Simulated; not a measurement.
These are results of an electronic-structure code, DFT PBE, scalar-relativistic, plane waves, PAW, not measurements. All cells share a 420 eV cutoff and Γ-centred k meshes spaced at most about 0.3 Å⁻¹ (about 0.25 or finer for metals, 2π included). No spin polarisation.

Formation energies are uncorrected and refer to the elements' standard structures at the same level.

All energies are static (0 K, no zero-point motion). The comparison covers the computed candidates alone. No dispersion correction is applied, so the spacing and binding between layers, chains or molecules are poorly described. Spin–orbit coupling, which can matter for Sb and Te, is left out. The reference form of Te is held partly by dispersion forces, which this level lacks.

A search for InSbTe₃ gave 5 distinct relaxed structures. Coordination counts Te atoms around In and Sb (those within 1.25 times the shortest such distance or 1.15 times the sum of covalent radii, 1.27 where that leaves under three; the shortest distance is added where it exceeds 1.18 times the sum of covalent radii). Cells relaxed within their symmetry can be saddle points.

Question: What is the best candidate for InSbTe₃?

Answer: The one with space group P3m1 (No. 156), reached from: Mg3BiSb type (P3m1). It has a = 4.325 Å, c = 10.533 Å, 34.1 Å³/atom, no gap on the mesh. In is surrounded by 3 Te at 2.91 Å and 3 Te at 3.18 Å; around Sb lie 3 Te at 3.01 Å and 3 Te at 3.20 Å; Te on its first site is surrounded by 3 In at 3.18 Å and 3 Sb at 3.20 Å; around Te on its second site lie 3 In at 2.91 Å; 1 more site not described. Its energy over the elements is −0.19 eV/atom. A negative formation energy is needed for stability but isn't enough: competing phases decide. An observed structure of this formula, if there is one, may be missing.

```cif
data_structure
_symmetry_space_group_name_H-M 'P 1'
_symmetry_Int_Tables_number 1
_cell_length_a 4.3254
_cell_length_b 4.3254
_cell_length_c 10.5334
_cell_angle_alpha 90.000
_cell_angle_beta 90.000
_cell_angle_gamma 120.000
_cell_volume 170.67
loop_
_atom_site_label
_atom_site_type_symbol
_atom_site_fract_x
_atom_site_fract_y
_atom_site_fract_z
_atom_site_occupancy
In1 In 0.00000 0.00000 0.19114 1
Sb1 Sb 0.66667 0.33333 0.81541 1
Te1 Te 0.33333 0.66667 0.00475 1
Te2 Te 0.66667 0.33333 0.33360 1
Te3 Te 0.00000 0.00000 0.65511 1
```

Question: How much higher is the Pm-3m structure with 35.5 Å³/atom and coordination In 6, Sb 12 from 4.0 Å (reached from: ZrBRh3 type (Pm-3m))?

Answer: 0.73 eV/atom. It has the cubic perovskite type. It has no gap on its mesh.

Question: How much higher is the P6/mmm structure with 40.5 Å³/atom and coordination In 6, Sb 12 from 4.3 Å (reached from: random cell)?

Answer: 0.70 eV/atom. It has no gap on its mesh.
